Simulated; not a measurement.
**Relaxing rhenium (bcc)**

These are results of an electronic-structure code, DFT, BLYP, plane waves (420 eV) with PAW, scalar-relativistic, not measurements. The PAW files were generated under PBE, with cores re-solved for the functional.

k-point mesh 14×14×14, Fermi-Dirac smearing 0.1 eV, no spin polarisation. Cell and atoms relax.

Starting structure:

```
Re
1.0
    -1.54368    1.54368    1.54368
     1.54368   -1.54368    1.54368
     1.54368    1.54368   -1.54368
Re
1
Cartesian
  0.0000 0.0000 0.0000
```

Q: What cell does the relaxation end in?

A: Im-3m with a = 3.155 Å; 15.70 Å³ per atom against 14.71 at the start (6.7 %).

Q: How much energy does the relaxation gain?

A: 68.2 meV per atom.

Run time: the BLYP relaxation behind this needed 2.2 s of wall time on 2 threads (processor not recorded). The program was a development build.
